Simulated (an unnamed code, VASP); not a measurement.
# Mg in VASP and in the unnamed code

```
Mg
1.0
     4.17113    0.00000    0.00000
     0.00000    4.17113    0.00000
     0.00000    0.00000    4.17113
Mg
3
Direct
  0.00000 0.50000 0.50000
  0.50000 0.00000 0.50000
  0.50000 0.50000 0.00000
```

Alike in both runs: task relaxation of cell and atoms; functional PBE; k mesh 4 × 4 × 4; occupations gaussian, width 0.1 eV; no spin polarisation.

```csv
,VASP,unnamed code
version,VASP 6.6.1,unnamed code
potentials or method,"VASP PAW PBE potentials, release 64 (Mg)","scalar-relativistic, plane waves, PAW"
plane-wave cutoff (eV),600,420
valence electrons in the cell,6,30
```

The unnamed code gave:

| Quantity | Value |
| --- | --- |
| gap on the k mesh at the Fermi level, each at its own relaxed structure (eV) | none |
| relaxed volume (Å³/atom) | 27.69 |
| relaxed cell length with the largest relative difference (Å) | 4.363 |
| energy change over the relaxation (meV/atom) | -54 |

Which values does VASP return?

gap on the k mesh at the Fermi level, each at its own relaxed structure (eV): none; relaxed volume (Å³/atom): 28.16; relaxed cell length with the largest relative difference (Å): 4.388; energy change over the relaxation (meV/atom): -53.

A gap of «none» marks a metal or a gap that the smearing closes. The two sets of potentials don't hold the same shells in valence.

Caveats: the k mesh is coarse (spacing up to 0.38 Å⁻¹), so the values aren't converged; the volume moved by over 15 %; the bands computed are all filled at some k points, so no gap is given.

Cost of the runs:

|  | VASP | unnamed code |
| --- | --- | --- |
| wall time | not given | 3 s |
| run on | 1 core | 1 thread |
| processor | Intel Xeon 6975P-C (Granite Rapids) | Arm Neoverse V1 |
| launch command | `mpirun -np 1 vasp_std > vasp.out` | `dft run input.yaml --threads 1 --pin off --max-ram 2048MiB --backend cpu --events-out ev --progress --plain --runs-dir out` |

Each run was timed once on a shared host, so it is rough. The unnamed code's time covers its whole relaxation, of 3 steps. The unnamed code was a development build.
